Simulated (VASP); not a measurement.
SnF3:

```
Sn F
1.0
     2.96744    1.71325    5.12084
    -2.96744    1.71325    5.12084
     0.00000   -3.42650    5.12084
Sn F
2 6
Cartesian
  0.0000 0.0000 7.6813
  0.0000 0.0000 0.0000
  1.0736 -1.2415 8.8459
  -1.0736 1.2415 6.5166
  0.5383 1.5505 8.8459
  -0.5383 -1.5505 6.5166
  -1.6119 -0.3090 8.8459
  1.6119 0.3090 6.5166
```

The cell was built by a generator and needn't be a form met in nature.

Base run:

```yaml
Program: VASP 6.6.1
Functional: HSE06
Potentials_or_basis: VASP PAW PBE potentials, release 64 (Sn_d, F)
Cutoff: 520 eV
k_mesh: 4 × 4 × 4
Occupations: gaussian, width 0.02 eV
Spin: no spin polarisation
```

Its results: band gap on the k mesh 4.10 eV, indirect (least direct gap 4.45 eV); pressure -2.6 GPa.

Q: The run is repeated on the same cell with these changes: functional from HSE06 to PBE; further incar settings from ALGO = Normal; EDIFF = 1e-05 to ALGO = Normal; EDIFF = 1e-06. What comes out?

A: Band gap on the k mesh 2.91 eV, indirect (least direct gap 3.23 eV); pressure 0.1 GPa.

Caveats: spin-orbit coupling is left out, which moves the levels of the heavy elements; the PAW data sets were made with another functional, which shifts forces and pressure a little (some runs).

A k mesh can miss the band edges.

Wall times with 8 atoms in the input: PBE single point, 21 s; HSE06 single point, 18 min. They ran on 4 MPI ranks of Intel Xeon 6975P-C (Granite Rapids). Launch command: `mpirun -np 4 vasp_std > vasp.out`. Each time covers all that its run computed. The hosts were shared with other jobs.
